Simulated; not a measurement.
# ZrN (CsCl type): equation of state and elastic constants

Aim: the bulk modulus of ZrN (CsCl type) from energies at several volumes around the relaxed one, then the elastic tensor. The cell was built by placing the elements on the sites of a structure type; the runs don't test whether it is the stable form.

Method: DFT PBEsol, scalar-relativistic, plane waves, PAW.

## Step 1: Starting point

The structure is cubic, space group Pm-3m (No. 221). Conventional cell: a = 2.807 Å, b = 2.807 Å, c = 2.807 Å, α = 90.00°, β = 90.00°, γ = 90.00°. Around Zr (site symmetry m-3m) lie 8 N at 2.43 Å. N (site symmetry m-3m) is surrounded by 8 Zr at 2.43 Å.

As a file:

```cif
data_structure
_symmetry_space_group_name_H-M 'Pm-3m'
_symmetry_Int_Tables_number 221
_cell_length_a 2.8075
_cell_length_b 2.8075
_cell_length_c 2.8075
_cell_angle_alpha 90.000
_cell_angle_beta 90.000
_cell_angle_gamma 90.000
_cell_volume 22.13
loop_
_atom_site_label
_atom_site_type_symbol
_atom_site_symmetry_multiplicity
_atom_site_Wyckoff_symbol
_atom_site_fract_x
_atom_site_fract_y
_atom_site_fract_z
_atom_site_occupancy
Zr1 Zr 1 a 0.00000 0.00000 0.00000 1
N1 N 1 b 0.50000 0.50000 0.50000 1
```

This cell comes from an earlier session at PBEsol: 11.064 Å³/atom at 0.06 GPa, on a 12×12×12 mesh.

Volume factors to run: 0.980, 1.020, 0.960, 1.040.

## Step 2: At 0.980 of the relaxed volume

Contents of input.yaml:

```yaml
crystal:
  lattice:
    - [2.7886220488, 0.0, 0.0]
    - [0.0, 2.7886220488, 0.0]
    - [0.0, 0.0, 2.7886220488]
  atoms:
    - { symbol: Zr, position: [0.0, 0.0, 0.0] }
    - { symbol: "N", position: [0.5, 0.5, 0.5] }
basis:
  ecutwfc: 420
  ecutrho_ratio: 4
kpoints:
  mp_grid: { grid: [12, 12, 12] }
hamiltonian:
  xc: pbesol
scf:
  occupations: { method: gaussian, width: 0.05 }
output:
  forces: true
  stress: true
  eigenvalues: true
```

The runs that follow: Volume × 1.020; Scaling the volume by 0.960; Scaling the volume by 1.040; The elastic tensor from strained cells.

**Question.** What will these runs give? Wanted: V0; B0; B0′; scatter of the fit; C11, C12, C44; K, G, E; Poisson's ratio.

**Answer**, as computed:

| quantity | value |
| --- | --- |
| V0 | 11.067 Å³/atom |
| B0 | 246 GPa |
| B0′ | 4.2 |
| scatter of the fit | 0.004 meV/atom |
| C11, C12, C44 | 431, 154, 43 GPa |
| K, G, E (Hill) | 246, 70, 192 GPa |
| Poisson's ratio | 0.37 |

What this shows: The fitted minimum lies at 11.07 Å³/atom, and the bulk modulus is 246 GPa, a stiff solid. One per cent of compression takes about 2.5 GPa. All eigenvalues of the tensor are positive, so the cell is mechanically stable. K/G = 3.52 lies over Pugh's 1.75, an empirical mark of ductile behaviour drawn from metals, and the universal anisotropy index of 1.88 is large. The bulk moduli from the tensor and from the fit agree within 1 %. These are values at 0 K without zero-point motion. Spin polarisation wasn't allowed in this run.

Wall times with 2 atoms in the input, where recorded: PBEsol single point (5 runs), 0.95 to 2.4 s each; PBEsol elastic-constant run, 8.4 s. They ran on 4 threads (processor not recorded). The times give a sense of scale, and aren't a controlled comparison. The program was a development build.
